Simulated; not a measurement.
Method: DFT PBE, scalar-relativistic, plane waves, PAW. All cells share a 420 eV cutoff and Γ-centred k meshes spaced at most about 0.3 Å⁻¹ (about 0.25 or finer for metals, 2π included). No spin polarisation.

These are static total energies at zero pressure.

Two relaxed structures of TaGe₃Pt₂:

A.

```xyz
6
Lattice="3.7193 0.0000 0.0000 0.0000 3.7193 0.0000 0.0000 0.0000 7.4130" Properties=species:S:1:pos:R:3 pbc="T T T"
Ta    0.0000    0.0000    0.0000
Ge    0.0000    1.8597    2.6081
Ge    1.8597    0.0000    4.8049
Ge    1.8597    1.8597    0.0000
Pt    0.0000    1.8597    5.1982
Pt    1.8597    0.0000    2.2148
```

B.

```xyz
6
Lattice="4.3647 0.0000 0.0000 0.0000 4.3647 0.0000 0.0000 0.0000 5.9711" Properties=species:S:1:pos:R:3 pbc="T T T"
Ta    2.1824    2.1824    0.0000
Ge    0.0000    0.0000    0.0000
Ge    2.1824    2.1824    2.9856
Ge    0.0000    0.0000    2.9856
Pt    2.1824    0.0000    4.5638
Pt    0.0000    2.1824    1.4073
```

Question: Which is lower in energy, and by how much?

Answer: B is lower, by 142 meV/atom. A has space group P-4m2 (No. 115), 17.1 Å³/atom and no gap on its mesh; B has space group P-4m2 (No. 115), 19.0 Å³/atom and no gap. Counting Ge atoms around Pt and Ta (those within 1.25 times the shortest such distance or 1.15 times the sum of covalent radii; a plus sign parts nearer from farther groups), A has Ta 4+4, Pt 7 and B has Ta 6, Pt 6. The lower one is the more open, so pressure narrows the difference. Both come from invented guesses.

These runs have no spin–orbit coupling, which can matter for Pt and Ta. Cells relaxed within their symmetry can be saddle points.
